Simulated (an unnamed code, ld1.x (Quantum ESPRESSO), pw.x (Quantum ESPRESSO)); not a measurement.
Equation-of-state test of one TM potential (lead)

lead (Pb), norm-conserving Troullier–Martins (Kleinman–Bylander form), made with ld1.x (Quantum ESPRESSO) 7.5 (PBE, scalar-relativistic). Core [Xe] 4f14, reference 5d10 6s2 6p2. Waves: 6s (bound): rc 1.68 bohr; 5d (bound): rc 2.10 bohr; 6p (bound): rc 2.35 bohr. Local part: the p channel. Core correction: Bessel-smoothed model core, default radius (core density twice the valence density).

Atomic tests: cutoffs needed: 50 Ry and 90 Ry (the cutoffs (Ry, on a coarse ladder) from which the occupation-weighted sum of valence levels, in a spherical-Bessel basis at the reference potential, stays within 10 and 1 mRy of its value at 400 Ry); ghost test: no extra level below or beside the all-electron valence levels (s, d, p, f tested) (spherical-Bessel basis up to 400 Ry, 20 bohr box); largest excitation error: -50 meV (all-electron minus pseudo) for 5d10 6s1 6p0, out of 7 test configurations.

Crystal test: bcc Pb in pw.x 7.5, no spin, 12³ k-points, Fermi–Dirac smearing 0.01 Ry, cutoffs 110/440 Ry. The reference is all-electron LAPW (unnamed code) with the same functional, mesh and smearing; V0 and B0 come from Birch–Murnaghan fits to the pressures at five volumes. Errors are pseudo minus all-electron; Δ is the rms difference of the E(V) curves that follow from these fits, minima aligned, over ±6 % about the mean V0. Mesh and smearing are coarse, so the numbers serve the comparison and aren't converged zero-temperature values; the lattice is a test structure that the element need not adopt.

```
V (Å³/atom)  P all-electron (GPa)  P pseudo (GPa)
     30.435                  2.24            3.68
     31.236                  1.06            2.34
     32.037                  0.03            1.16
     32.838                 -0.86            0.14
     33.639                 -1.64           -0.74
```

All-electron: a0 = 4.003 Å (V0 = 32.06 Å³/atom), B0 = 38.1 GPa.

Pseudopotential: mean pressure error (GPa): +1.15; a0 (Å): 4.040; a0 error (%): +0.92; B0 error (%): +0.3; Δ (meV/atom): 7.6. This is a poor potential for the solid.

Problem. At the middle volume, how do free energy and pressure move when the wave cutoff is lowered (ecutrho kept at four times it)?

Solution.

```
cutoff (Ry)  shift of F (meV/atom)  shift of P (GPa)
         50                  +72.5             -3.09
         66                  +37.8             -0.12
         88                   +4.9             -0.09
```

The run at the middle volume (72 k-points, 7 iterations) took about 54 s on one core of a shared host (Neoverse-V1, 32 threads, 247 GiB, load 17).
